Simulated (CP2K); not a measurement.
# SnCl2 at PBE/SZV: moving one setting at a time

Aim: start from a run with usual settings and see what each changed setting does to the results.

Computed with CP2K 2026.2 (PBE/SZV, atoms fixed, no spin polarisation, unless a step's input says otherwise).

## (1) Starting point

It takes space group P-3m1 (No. 164, trigonal). Conventional cell: a = 4.230 Å, b = 4.230 Å, c = 5.734 Å, α = 90.00°, β = 90.00°, γ = 120.00°. Sn (site symmetry -3m) has 6 Cl at 2.86 Å as nearest neighbours. Cl (site symmetry 3m) is surrounded by 3 Sn at 2.86 Å.

Coordinates:

```xyz
3
Lattice="4.2303 0.0000 0.0000 -2.1151 3.6635 0.0000 0.0000 0.0000 5.7343" Properties=species:S:1:pos:R:3 pbc="T T T"
Sn    0.0000    0.0000    0.0000
Cl    0.0000    2.4424    1.4883
Cl    2.1151    1.2212    4.2459
```

The structure type (1T (CdI2) bulk) is imposed and need not be the compound's stable one.

## (2) The reference run

A small atomic basis brings errors of its own in gap and pressure, and the grid adds noise to the pressure.

File run.inp:

```
&GLOBAL
 PROJECT run
 RUN_TYPE ENERGY_FORCE
 PRINT_LEVEL LOW
&END GLOBAL
&FORCE_EVAL
 METHOD QS
 STRESS_TENSOR ANALYTICAL
 &DFT
  BASIS_SET_FILE_NAME BASIS_MOLOPT
  POTENTIAL_FILE_NAME GTH_POTENTIALS
  &QS
   EXTRAPOLATION USE_GUESS
  &END QS
  &MGRID
   CUTOFF 350
   REL_CUTOFF 50
  &END MGRID
  &XC
   &XC_FUNCTIONAL PBE
   &END XC_FUNCTIONAL
  &END XC
  &KPOINTS
   SCHEME MONKHORST-PACK 5 5 5
   SYMMETRY F
   FULL_GRID F
  &END KPOINTS
  &SCF
   ADDED_MOS 9
   EPS_SCF 1e-6
   MAX_SCF 80
   &DIAGONALIZATION
   &END DIAGONALIZATION
   &MIXING
    METHOD BROYDEN_MIXING
    ALPHA 0.3
   &END MIXING
   &SMEAR
    METHOD FERMI_DIRAC
    ELECTRONIC_TEMPERATURE [K] 232
   &END SMEAR
   &PRINT
    &ITERATION_INFO
    &END ITERATION_INFO
   &END PRINT
  &END SCF
  &PRINT
   &BAND_STRUCTURE
    FILE_NAME bands.bs
    ADDED_MOS 6
    &KPOINT_SET
     UNITS B_VECTOR
     SPECIAL_POINT 0.00000000 0.00000000 0.00000000
     NPOINTS 0
    &END KPOINT_SET
    &KPOINT_SET
     UNITS B_VECTOR
     SPECIAL_POINT 0.50000000 0.00000000 0.00000000
     NPOINTS 0
    &END KPOINT_SET
    &KPOINT_SET
     UNITS B_VECTOR
     SPECIAL_POINT 0.33333333 0.33333333 0.00000000
     NPOINTS 0
    &END KPOINT_SET
    &KPOINT_SET
     UNITS B_VECTOR
     SPECIAL_POINT 0.00000000 0.00000000 0.50000000
     NPOINTS 0
    &END KPOINT_SET
    &KPOINT_SET
     UNITS B_VECTOR
     SPECIAL_POINT 0.50000000 0.00000000 0.50000000
     NPOINTS 0
    &END KPOINT_SET
    &KPOINT_SET
     UNITS B_VECTOR
     SPECIAL_POINT 0.33333333 0.33333333 0.50000000
     NPOINTS 0
    &END KPOINT_SET
   &END BAND_STRUCTURE
  &END PRINT
 &END DFT
 &SUBSYS
  &CELL
   A 4.23027433 0.00000000 0.00000000
   B -2.11513717 3.66352504 0.00000000
   C -0.00000000 0.00000000 5.73427314
  &END CELL
  &COORD
   SCALED
   Sn 0.00000000 0.00000000 -0.00000000
   Cl 0.33333333 0.66666667 0.25955203
   Cl 0.66666667 0.33333333 0.74044797
  &END COORD
  &KIND Sn
   BASIS_SET SZV-MOLOPT-SR-GTH
   POTENTIAL GTH-PBE
  &END KIND
  &KIND Cl
   BASIS_SET SZV-MOLOPT-SR-GTH
   POTENTIAL GTH-PBE
  &END KIND
 &END SUBSYS
 &PRINT
  &STRESS_TENSOR
  &END STRESS_TENSOR
  &FORCES
  &END FORCES
 &END PRINT
&END FORCE_EVAL
```

Started as:

```bash
$ cp2k.psmp -i run.inp
```

Output, shortened:

```text
[...]
 CP2K| version string:                                       CP2K version 2026.2
[...]
                             - Atoms:                                          3
[...]
                             - Spherical basis functions:                     12
[...]
 Number of electrons:                                                         18
[...]
     1 NoMix/Diag. 0.30E+00    0.2     0.57502375       -33.3470332070 -3.33E+01
[...]
    12 Broy./Diag. 0.30E+00    0.3     0.00000032       -33.4624511377  3.25E-07
  *** SCF run converged in    12 steps ***
[...]
  Overlap energy of the core charge distribution:               0.00000000000438
  Self energy of the core charge distribution:                -74.88789372428897
  Core Hamiltonian energy:                                     17.91706109785339
  Hartree energy:                                              30.49349631196660
  Exchange-correlation energy:                                 -6.98511482320597
  Electronic entropic energy:                                  -0.00000000000000
  Fermi energy:                                                 0.10324434576842
  Total energy:                                               -33.46245113767058
  Total energy (extrapolated to T->0):                        -33.46245113767058
[...]
 ENERGY| Total FORCE_EVAL ( QS ) energy [hartree]            -33.462459531132289
 FORCES| Atomic forces [hartree/bohr]
 FORCES|   Atom     x               y               z               |f|
 FORCES|      1  2.50591680E-15 -4.15822032E-16 -9.10111617E-08   9.10111617E-08
 FORCES|      2  3.70054121E-09 -2.32526155E-09  1.05679552E-02   1.05679552E-02
 FORCES|      3 -3.70054045E-09  2.32527846E-09 -1.05678642E-02   1.05678642E-02
 FORCES| Sum     3.26889674E-15  1.64907450E-14  1.17366152E-11
 FORCES| Total atomic force                                       1.17366272E-11
 STRESS| Analytical stress tensor [bar]
 STRESS|                        x                   y                   z
 STRESS|      x        5.97501901641E+04  -1.10316279068E-01   7.04445581051E-03
 STRESS|      y       -1.10316279068E-01   5.97500616222E+04  -4.65249865936E-03
 STRESS|      z        7.04445581051E-03  -4.65249865936E-03   4.30623360746E+04
 STRESS| 1/3 Trace                                             5.41875292870E+04
 STRESS| Determinant                                           1.53735879022E+14
[...]
```

Wall time 5 s (2 threads of Arm Neoverse N1, shared host); peak memory 0.23 GiB.

Gap 1.76 eV; pressure 5.4 GPa.

## (3) Change: KPOINTS = 4x4x4

Changes to run.inp since step 2:

```diff
@@ -23,3 +23,3 @@
   &KPOINTS
-   SCHEME MONKHORST-PACK 5 5 5
+   SCHEME MONKHORST-PACK 4 4 4
    SYMMETRY F
```

Started as:

```bash
$ cp2k.psmp -i run.inp
```

Output, shortened:

```text
[...]
 CP2K| version string:                                       CP2K version 2026.2
[...]
                             - Atoms:                                          3
[...]
                             - Spherical basis functions:                     12
[...]
 Number of electrons:                                                         18
[...]
     1 NoMix/Diag. 0.30E+00    0.2     0.57497775       -33.3470332070 -3.33E+01
[...]
    12 Broy./Diag. 0.30E+00    0.3     0.00000032       -33.4624986615  4.39E-07
  *** SCF run converged in    12 steps ***
[...]
  Overlap energy of the core charge distribution:               0.00000000000438
  Self energy of the core charge distribution:                -74.88789372428897
  Core Hamiltonian energy:                                     17.91659215795313
  Hartree energy:                                              30.49379402995526
  Exchange-correlation energy:                                 -6.98499112512308
  Electronic entropic energy:                                  -0.00000000000000
  Fermi energy:                                                 0.10595865674185
  Total energy:                                               -33.46249866149928
  Total energy (extrapolated to T->0):                        -33.46249866149928
[...]
 ENERGY| Total FORCE_EVAL ( QS ) energy [hartree]            -33.462506753476042
 FORCES| Atomic forces [hartree/bohr]
 FORCES|   Atom     x               y               z               |f|
 FORCES|      1 -1.63676845E-09  9.44989033E-10 -9.49295743E-08   9.49483865E-08
 FORCES|      2 -5.19041306E-05  2.99666753E-05  1.05208179E-02   1.05209887E-02
 FORCES|      3  5.19057674E-05 -2.99676203E-05 -1.05207230E-02   1.05208937E-02
 FORCES| Sum     3.79004282E-14 -8.40908221E-15  1.15315344E-11
 FORCES| Total atomic force                                       1.15315998E-11
 STRESS| Analytical stress tensor [bar]
 STRESS|                        x                   y                   z
 STRESS|      x        5.95341646057E+04   1.79016118883E+02  -6.57424298454E+01
 STRESS|      y        1.79016118883E+02   5.97408734588E+04   3.79558242688E+01
 STRESS|      z       -6.57424298454E+01   3.79558242688E+01   4.31621635341E+04
 STRESS| 1/3 Trace                                             5.41457338662E+04
 STRESS| Determinant                                           1.53509815231E+14
[...]
```

Wall time 4.4 s (2 threads of Arm Neoverse N1, shared host); peak memory 0.23 GiB.

Against the reference run the gap moves by 0.00 eV and the energy by -0.4 meV/atom.

## (4) Change: EPS_SCF = 1e-9

Changes to run.inp since step 3:

```diff
@@ -23,3 +23,3 @@
   &KPOINTS
-   SCHEME MONKHORST-PACK 4 4 4
+   SCHEME MONKHORST-PACK 5 5 5
    SYMMETRY F
@@ -29,3 +29,3 @@
    ADDED_MOS 9
-   EPS_SCF 1e-6
+   EPS_SCF 1e-9
    MAX_SCF 80
```

Started as:

```bash
$ cp2k.psmp -i run.inp
```

Output, shortened:

```text
[...]
 CP2K| version string:                                       CP2K version 2026.2
[...]
                             - Atoms:                                          3
[...]
                             - Spherical basis functions:                     12
[...]
 Number of electrons:                                                         18
[...]
     1 NoMix/Diag. 0.30E+00    0.2     0.57502375       -33.3470332070 -3.33E+01
[...]
    19 Broy./Diag. 0.30E+00    0.3     2.4226E-10       -33.4624595276  6.03E-09
  *** SCF run converged in    19 steps ***
[...]
  Overlap energy of the core charge distribution:               0.00000000000438
  Self energy of the core charge distribution:                -74.88789372428897
  Core Hamiltonian energy:                                     17.91706102109558
  Hartree energy:                                              30.49349007675996
  Exchange-correlation energy:                                 -6.98511690116714
  Electronic entropic energy:                                  -0.00000000000000
  Fermi energy:                                                 0.10324473822250
  Total energy:                                               -33.46245952759620
  Total energy (extrapolated to T->0):                        -33.46245952759620
[...]
 ENERGY| Total FORCE_EVAL ( QS ) energy [hartree]            -33.462459531132588
 FORCES| Atomic forces [hartree/bohr]
 FORCES|   Atom     x               y               z               |f|
 FORCES|      1  2.93626956E-15 -1.56035530E-15 -9.10094002E-08   9.10094002E-08
 FORCES|      2  3.70053526E-09 -2.32525807E-09  1.05679245E-02   1.05679245E-02
 FORCES|      3 -3.70053739E-09  2.32527690E-09 -1.05678335E-02   1.05678335E-02
 FORCES| Sum     8.11621727E-16  1.72632099E-14  1.17316278E-11
 FORCES| Total atomic force                                       1.17316406E-11
 STRESS| Analytical stress tensor [bar]
 STRESS|                        x                   y                   z
 STRESS|      x        5.97501802388E+04  -1.10316286922E-01   7.04444910983E-03
 STRESS|      y       -1.10316286922E-01   5.97500516970E+04  -4.65249440990E-03
 STRESS|      z        7.04444910983E-03  -4.65249440990E-03   4.30622851704E+04
 STRESS| 1/3 Trace                                             5.41875057021E+04
 STRESS| Determinant                                           1.53735646215E+14
[...]
```

It took 7.3 s on 2 threads of Arm Neoverse N1, shared host; peak memory 0.23 GiB.

Against the reference run the gap moves by 0.00 eV and the energy by 0.0 meV/atom.

## (5) Change: XC_FUNCTIONAL = BP

Changes to run.inp since step 4:

```diff
@@ -19,3 +19,3 @@
   &XC
-   &XC_FUNCTIONAL PBE
+   &XC_FUNCTIONAL BP
    &END XC_FUNCTIONAL
@@ -29,3 +29,3 @@
    ADDED_MOS 9
-   EPS_SCF 1e-9
+   EPS_SCF 1e-6
    MAX_SCF 80
```

Started as:

```bash
$ cp2k.psmp -i run.inp
```

Output, shortened:

```text
[...]
 CP2K| version string:                                       CP2K version 2026.2
[...]
                             - Atoms:                                          3
[...]
                             - Spherical basis functions:                     12
[...]
 Number of electrons:                                                         18
[...]
     1 NoMix/Diag. 0.30E+00    0.2     0.57538313       -33.4178796831 -3.34E+01
[...]
    12 Broy./Diag. 0.30E+00    0.3     0.00000034       -33.5337648152  3.65E-07
  *** SCF run converged in    12 steps ***
[...]
  Overlap energy of the core charge distribution:               0.00000000000438
  Self energy of the core charge distribution:                -74.88789372428897
  Core Hamiltonian energy:                                     17.91883440459894
  Hartree energy:                                              30.49216894500573
  Exchange-correlation energy:                                 -7.05687444050882
  Electronic entropic energy:                                  -0.00000000000000
  Fermi energy:                                                 0.09985339763627
  Total energy:                                               -33.53376481518875
  Total energy (extrapolated to T->0):                        -33.53376481518875
[...]
 ENERGY| Total FORCE_EVAL ( QS ) energy [hartree]            -33.533774533544957
 FORCES| Atomic forces [hartree/bohr]
 FORCES|   Atom     x               y               z               |f|
 FORCES|      1  5.07380920E-15 -2.82434026E-15 -9.11224403E-08   9.11224403E-08
 FORCES|      2  8.26396960E-10 -6.67684957E-10  1.09602194E-02   1.09602194E-02
 FORCES|      3 -8.26402079E-10  6.67703604E-10 -1.09601283E-02   1.09601283E-02
 FORCES| Sum    -4.54369322E-17  1.58220500E-14 -6.60555135E-11
 FORCES| Total atomic force                                       6.60555154E-11
 STRESS| Analytical stress tensor [bar]
 STRESS|                        x                   y                   z
 STRESS|      x        6.18932707385E+04  -1.98575519889E-02   3.25364593709E-03
 STRESS|      y       -1.98575519889E-02   6.18932466396E+04  -2.46637154201E-03
 STRESS|      z        3.25364593709E-03  -2.46637154201E-03   4.45115548591E+04
 STRESS| 1/3 Trace                                             5.60993574124E+04
 STRESS| Determinant                                           1.70513772537E+14
[...]
```

It took 4.9 s on 2 threads of Arm Neoverse N1, shared host; peak memory 0.23 GiB.

Totals of another method or basis aren't compared here.

(Continued in part 2 of 2.)
